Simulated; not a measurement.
# LuB2Ru3: a short molecular-dynamics run

A trajectory of LuB2Ru3, a distorted structure with 6 atoms that was not relaxed first: 40 steps of 1 fs at constant energy, with velocities drawn for 2000 K.

Program: an electronic-structure code. Level of theory: DFT PBE, plane waves, PAW, scalar-relativistic, no spin polarisation. These are calculated values, not measurements.

**1. Starting point**

The cell holds 6 atoms (B2LuRu3): a = 5.507 Å, b = 5.395 Å, c = 2.910 Å, α = 88.47°, β = 87.92°, γ = 57.68°.

Structure file:

```
Ru Lu B
1.0
     2.68628    4.80664    0.09746
    -2.57360    4.74158    0.07019
     0.01512    0.05367    2.90922
Ru Lu B
3 1 2
Cartesian
  -0.0604 4.7820 1.4733
  1.2741 2.3384 1.4961
  -1.2559 2.3895 1.5198
  -2.3367 4.8816 2.9781
  0.0830 3.1127 0.0582
  -0.2158 6.2349 3.0114
```

**2. Molecular dynamics**

input.yaml reads:

```yaml
crystal:
  lattice:
    - [2.686277, 4.806637, 0.097459]
    - [-2.573599, 4.741582, 0.070187]
    - [0.015123, 0.053672, 2.909216]
  atoms:
    - { symbol: Ru, position: [0.474764, 0.521834, 0.477916] }
    - { symbol: Ru, position: [0.476151, 0.004846, 0.498185] }
    - { symbol: Ru, position: [0.003488, 0.494634, 0.510374] }
    - { symbol: Lu, position: [0.050745, 0.96678, 0.998649] }
    - { symbol: B, position: [0.334729, 0.317138, 0.001135] }
    - { symbol: B, position: [0.590006, 0.705538, 0.998346] }
kpoints:
  mp_grid: { grid: [3, 3, 5] }
magnetization:
  spin_polarized: false
scf:
  occupations: { method: cold, width: 0.15 }
hamiltonian:
  pseudopotentials: { kind: paw }
  xc: pbe
basis:
  ecutwfc: 420
md:
  timestep: 1.0
  n_steps: 40
  ensemble: nve
  temperature: 2000.0
  initial_velocities: maxwell_boltzmann
  seed: 997617
```

The run is started by

```bash
dft run input.yaml --threads 2 --pin off --max-ram 2560MiB --backend cpu --events-out ev --progress --plain --runs-dir out
```

Standard output (excerpt; [...] marks lines left out):

```text
Warning: md: disabling space-group detection — thermal motion breaks the input geometry's symmetry, so no spatial operation reduces the k-mesh or symmetrises the density; time reversal is kept, so that k and −k are solved as one point where they differ and the mesh holds both, and exact [...]
Warning: RAYON_NUM_THREADS=2 ignored (pool sized by the plan → 2); use --threads N
[...]
Pseudopotentials: kind: paw
Pseudopotential: Ru, paw, valence charge 16, recommended cutoff 420 eV (normal), Ru.paw
Pseudopotential: Lu, paw, valence charge 25, recommended cutoff 420 eV (normal), Lu.paw
Pseudopotential: B, paw, valence charge 3, recommended cutoff 420 eV (normal), B.paw
Functional definition: PBE
[...]
Crystal: 6 atoms, lattice volume = 73.018 Å³
Basis set: ecut = 420 eV, 1405 PW (Γ), exchange–correlation on 80×80×40 points (8 copies of the dense FFT grid, shifted against one another)
Bands: 48, of which v1, the nominal top of the filled ones, is band 40 counted from 1 (39 counted from 0)
Symmetry: 1 space group operations
k-points: 23 of 45 (time reversal used)
[...]
SCF iter   1: F=—  HF=-32681.249980 eV  |F-HF|=—  |Δ(HF+E_count)|=         —  Δρ=6.88e-3  dr2=2.17e-2  ethr=1.77e-3  ⟨swp⟩=6.3  Hψ=4688  notcnv=0
[...]
md step     0: t =     0.00 fs  T =  2000.0 K  F+E_penalty+E_count = -32681.23753953 eV  E_kin = 1.292600 eV  conserved = -32679.94493954 eV  (9 SCF iters)
[...]
md step     1: t =     1.00 fs  T =  2142.0 K  F+E_penalty+E_count = -32681.32948496 eV  E_kin = 1.384364 eV  conserved = -32679.94512066 eV  (9 SCF iters)
[...]
SCF iter   3: F=—  HF=-32681.423551 eV  |F-HF|=—  |Δ(HF+E_count)|=   4.48e-4  S|Δr|=    0.00e0  Δρ=4.08e-4  dr2=9.09e-5  ethr=2.94e-6  ⟨swp⟩=2.0  Hψ=1646  notcnv=0
```

**3. The output, continued**

Output, continued (excerpt; [...] marks lines left out):

```text
SCF iter   4: F=—  HF=-32681.423553 eV  |F-HF|=—  |Δ(HF+E_count)|=   2.13e-6  S|Δr|=    0.00e0  Δρ=1.95e-4  dr2=3.01e-5  ethr=1.15e-7  ⟨swp⟩=3.0  Hψ=2177  notcnv=0
[...]
md step     2: t =     2.00 fs  T =  2287.2 K  F+E_penalty+E_count = -32681.42352808 eV  E_kin = 1.478231 eV  conserved = -32679.94529756 eV  (9 SCF iters)
[...]
md step    11: t =    11.00 fs  T =  3003.6 K  F+E_penalty+E_count = -32681.88783981 eV  E_kin = 1.941201 eV  conserved = -32679.94663893 eV  (5 SCF iters)
[...]
md step    20: t =    20.00 fs  T =  1863.9 K  F+E_penalty+E_count = -32681.14924329 eV  E_kin = 1.204666 eV  conserved = -32679.94457770 eV  (8 SCF iters)
[...]
md step    29: t =    29.00 fs  T =  1865.1 K  F+E_penalty+E_count = -32681.15050922 eV  E_kin = 1.205441 eV  conserved = -32679.94506827 eV  (4 SCF iters)
[...]
SCF converged after 9 iterations
Stability not checked: this state was not tested for a lower state beside it, because cold or Methfessel-Paxton smearing, or corrected tetrahedra, fill the levels in a way that the test cannot read (fill_not_monotonic; see scf.lower_state_search)
Free energy (F): -32681.533676 eV
[...]
E sigma→0 (E₀):  -32681.538111 eV
Entropy (-TS):   0.013303 eV (2.217 meV/atom)
Fermi energy:    20.530801 eV
[...]
--- Forces (eV/Å), atoms counted from 1 ---
  atom   1  Ru     0.91012930    -1.19756287     1.61394953
  atom   2  Ru    -0.73811437    -1.83942224    -0.33493871
  atom   3  Ru     2.44438235     0.43798387     0.77153524
  atom   4  Lu    -2.07243776     0.71128813     0.58480072
  atom   5  B     -0.73990411    -0.95066485    -0.54639735
  atom   6  B      0.19590539     2.83836816    -2.08897173
[...]
--- MD trajectory: 40 steps, t = 0.0 → 40.0 fs ---
  final state: T = 2456.8 K   F+E_penalty+E_count = -32681.53367626 eV   E_kin = 1.587798 eV
  conserved energy: peak-to-peak 2.373e-3 eV (3.954e-4 eV/atom) over 40.0 fs
```

It took 4.1 min on 2 threads of Arm Neoverse N1, shared host; peak memory 0.41 GiB.

**4. What the atoms did**

The trajectory, every 3 steps (energies from step 0); msd is the mean square displacement from the start, the centre of mass held:

```
time (fs)  T (K)  potential energy change (meV/atom)  total energy change (meV/atom)  msd B (Å²)  msd Ru (Å²)  msd Lu (Å²)
      0.0   2000                                 0.0                            0.00       0.000        0.000        0.000
      3.0   2431                               -46.5                           -0.09       0.003        0.001        0.000
      6.0   2809                               -87.3                           -0.19       0.014        0.002        0.000
      9.0   3011                              -109.2                           -0.26       0.039        0.005        0.001
     12.0   2952                              -102.9                           -0.28       0.075        0.009        0.001
     15.0   2627                               -67.8                           -0.20       0.120        0.015        0.002
     18.0   2155                               -16.7                           -0.04       0.164        0.021        0.003
     21.0   1750                                27.1                            0.09       0.196        0.028        0.004
     24.0   1583                                45.0                            0.11       0.207        0.035        0.004
     27.0   1685                                34.0                            0.05       0.197        0.042        0.005
     30.0   1975                                 2.7                           -0.07       0.170        0.049        0.006
     33.0   2300                               -32.5                           -0.21       0.136        0.055        0.007
     36.0   2489                               -52.9                           -0.25       0.103        0.061        0.008
     39.0   2488                               -52.8                           -0.18       0.078        0.068        0.009
     40.0   2457                               -49.4                           -0.16       0.072        0.070        0.009
```

time (fs), T (K) and a bar:
```
      0.0       2000 #########
      2.0       2287 ###############
      3.0       2431 ##################
      5.0       2696 #######################
      7.0       2901 ###########################
      9.0       3011 ##############################
     10.0       3023 ##############################
     12.0       2952 #############################
     14.0       2761 #########################
     16.0       2476 ###################
     17.0       2316 ###############
     19.0       2001 #########
     21.0       1750 ###
     23.0       1607 #
     24.0       1583 
     26.0       1624 #
     28.0       1767 ####
     30.0       1975 ########
     31.0       2088 ###########
     33.0       2300 ###############
     35.0       2447 ##################
     37.0       2508 ###################
     38.0       2506 ###################
     40.0       2457 ##################
```

**5. Frames from the trajectory**

Positions (Å) and forces (eV/Å):

```xyz
6
Lattice="2.686 4.807 0.097 -2.574 4.742 0.070 0.015 0.054 2.909" Properties=species:S:1:pos:R:3:forces:R:3 pbc="T T T" time_fs=5.0 T=2696 dE=-0.4510
Ru   -0.086    4.779    1.482    2.780   -1.623    0.420
Ru    1.310    2.365    1.519   -0.038    2.326   -0.917
Ru   -1.289    2.370    1.516   -1.559   -0.959   -0.318
Lu   -2.325    4.876    2.966   -2.725   -0.789    0.138
B     0.010    3.141    0.025   -0.651    0.156    0.341
B    -0.120    6.259    2.973    2.192    0.890    0.336
6
Lattice="2.686 4.807 0.097 -2.574 4.742 0.070 0.015 0.054 2.909" Properties=species:S:1:pos:R:3:forces:R:3 pbc="T T T" time_fs=10.0 T=3023 dE=-0.6630
Ru   -0.104    4.772    1.491    2.669   -1.190   -0.110
Ru    1.346    2.398    1.540   -1.097    2.079   -1.259
Ru   -1.325    2.349    1.512   -0.093   -0.500   -0.850
Lu   -2.317    4.869    2.955   -2.662   -0.315    0.246
B    -0.078    3.174   -0.001    0.591   -0.373    0.753
B     0.023    6.301    2.943    0.592    0.299    1.220
6
Lattice="2.686 4.807 0.097 -2.574 4.742 0.070 0.015 0.054 2.909" Properties=species:S:1:pos:R:3:forces:R:3 pbc="T T T" time_fs=15.0 T=2627 dE=-0.4065
Ru   -0.117    4.762    1.501    2.479   -0.657   -0.413
Ru    1.379    2.435    1.557   -1.803    1.653   -1.102
Ru   -1.362    2.326    1.506    2.071    0.553   -1.511
Lu   -2.313    4.861    2.944   -2.662    0.072    0.316
B    -0.153    3.198   -0.010    1.515   -0.613    0.865
B     0.178    6.349    2.939   -1.600   -1.008    1.846
6
Lattice="2.686 4.807 0.097 -2.574 4.742 0.070 0.015 0.054 2.909" Properties=species:S:1:pos:R:3:forces:R:3 pbc="T T T" time_fs=20.0 T=1864 dE=0.0883
Ru   -0.123    4.751    1.509    2.203   -0.256   -0.453
Ru    1.408    2.477    1.573   -2.495    1.144   -0.773
Ru   -1.394    2.305    1.496    4.234    1.723   -1.623
Lu   -2.312    4.854    2.933   -2.615    0.363    0.364
B    -0.195    3.210   -0.001    2.093   -0.610    0.796
B     0.298    6.374    2.975   -3.420   -2.363    1.689
6
Lattice="2.686 4.807 0.097 -2.574 4.742 0.070 0.015 0.054 2.909" Properties=species:S:1:pos:R:3:forces:R:3 pbc="T T T" time_fs=25.0 T=1590 dE=0.2658
Ru   -0.124    4.738    1.516    1.938   -0.044   -0.188
Ru    1.430    2.521    1.586   -2.975    0.559   -0.548
Ru   -1.416    2.287    1.483    5.271    2.319   -0.203
Lu   -2.316    4.847    2.923   -2.506    0.556    0.407
B    -0.191    3.207    0.026    2.127   -0.725    0.602
B     0.344    6.349    3.045   -3.855   -2.665   -0.069
6
Lattice="2.686 4.807 0.097 -2.574 4.742 0.070 0.015 0.054 2.909" Properties=species:S:1:pos:R:3:forces:R:3 pbc="T T T" time_fs=30.0 T=1975 dE=0.0160
Ru   -0.121    4.726    1.523    1.643   -0.183    0.437
Ru    1.446    2.566    1.598   -2.909    0.002   -0.440
Ru   -1.425    2.276    1.469    4.936    2.091    1.138
Lu   -2.322    4.841    2.913   -2.332    0.673    0.458
B    -0.140    3.188    0.066    1.562   -1.016    0.312
B     0.307    6.266    3.114   -2.899   -1.567   -1.905
6
Lattice="2.686 4.807 0.097 -2.574 4.742 0.070 0.015 0.054 2.909" Properties=species:S:1:pos:R:3:forces:R:3 pbc="T T T" time_fs=35.0 T=2447 dE=-0.2907
Ru   -0.113    4.713    1.531    1.229   -0.809    1.294
Ru    1.456    2.612    1.609   -2.088   -0.754   -0.380
Ru   -1.423    2.269    1.457    3.630    1.262    1.134
Lu   -2.332    4.836    2.904   -2.177    0.746    0.528
B    -0.056    3.147    0.113    0.574   -1.232   -0.066
B     0.207    6.151    3.143   -1.168    0.787   -2.510
6
Lattice="2.686 4.807 0.097 -2.574 4.742 0.070 0.015 0.054 2.909" Properties=species:S:1:pos:R:3:forces:R:3 pbc="T T T" time_fs=40.0 T=2457 dE=-0.2961
Ru   -0.103    4.699    1.543    0.910   -1.198    1.614
Ru    1.460    2.655    1.619   -0.738   -1.839   -0.335
Ru   -1.412    2.265    1.448    2.444    0.438    0.772
Lu   -2.345    4.832    2.896   -2.072    0.711    0.585
B     0.041    3.078    0.159   -0.740   -0.951   -0.546
B     0.080    6.054    3.117    0.196    2.838   -2.089
```

**6. Summary of results**

| quantity | value |
| --- | --- |
| length | 40 steps of 1 fs |
| temperature, first and last step | 2000 and 2457 K |
| temperature, second half | mean 2040 K, from 1583 to 2508 K |
| potential energy, second half | -4 meV/atom from the start |
| largest change of the total energy | 0.28 meV/atom |
| mean square displacement, second half | B 0.155, Ru 0.048, Lu 0.006 Å² |

What this shows: The temperature starts at 2000 K and averages 2040 K in the second half, where it ranges from 1583 to 2508 K. The total energy strays from its start by at most 0.28 meV/atom, 0.1 % of the mean kinetic energy, which is good for a step of 1 fs. No atom gets farther than 0.57 Å from its start, with the drift of the whole removed, against a typical distance of 2.0 Å between sites at the start. 40 fs on 6 atoms is far too short and small for converged averages. The k-mesh is coarse.
